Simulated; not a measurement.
# InP: a single-point run

Wanted: a converged single-point run for InP, and a check of what comes out. The structure is shown as the input types it. The cell is built on a prototype (rocksalt) and needn't be the phase found in nature.

Computed with an electronic-structure code (density functional or hybrid calculation with the settings of its input, plane waves (as first typed), unless a step's input says otherwise).

10 further runs of the same task are left out: 2 for a known fault of the program, 8 that didn't finish.

## (1) The system as given

The structure is cubic, space group Fm-3m (No. 225). The conventional cell has a = 5.491 Å, b = 5.491 Å, c = 5.491 Å, α = 90.00°, β = 90.00°, γ = 90.00°. Around In (site symmetry m-3m) lie 6 P at 2.75 Å. P (site symmetry m-3m) is surrounded by 6 In at 2.75 Å.

As a file:

```
CELL_PARAMETERS angstrom
0.00000 2.74536 2.74536
2.74536 0.00000 2.74536
2.74536 2.74536 0.00000
ATOMIC_POSITIONS crystal
In 0.00000 0.00000 0.00000
P 0.50000 0.50000 0.50000
```

## (2) The calculation

File input.yaml:

```yaml
crystal:
  lattice:
    - [0.0, 2.7453630729, 2.7453630729]
    - [2.7453630729, 0.0, 2.7453630729]
    - [2.7453630729, 2.7453630729, 0.0]
  atoms:
    - { symbol: In, position: [0.0, 0.0, 0.0] }
    - { symbol: P, position: [0.5, 0.5, 0.5] }
kpoints:
  mp_grid: { grid: [6, 6, 6] }
hamiltonian:
  xc: pbesol
scf:
  occupations: { method: cold, width: 1.5 }
  n_extra_bands: 4
output:
  forces: true
  stress: true
  eigenvalues: true
```

Run with:

```
$ dft run input.yaml --threads 4 --pin off --max-ram 3686MiB --backend cpu --events-out ev --progress --plain --runs-dir out
```

What happens when this is run?

This run ends as converged. Convergence says nothing about whether the input makes sense.

The suspect setting: scf.occupations.method is cold; scf.occupations.width is 1.5. A smearing of this width stands for electrons at many thousands of kelvin; it empties bonding states and fills antibonding ones.

Run again and compare: set scf.occupations.method to fermi_dirac and scf.occupations.width to 0.02.

Of two timed runs behind this (inputs of 2 atoms), the shorter took 0.46 s of wall time and the longer 0.48 s, on 4 threads of Arm Neoverse V1. For example: PBEsol single point, 0.48 s. The hosts were shared with other jobs. The program was a development build.
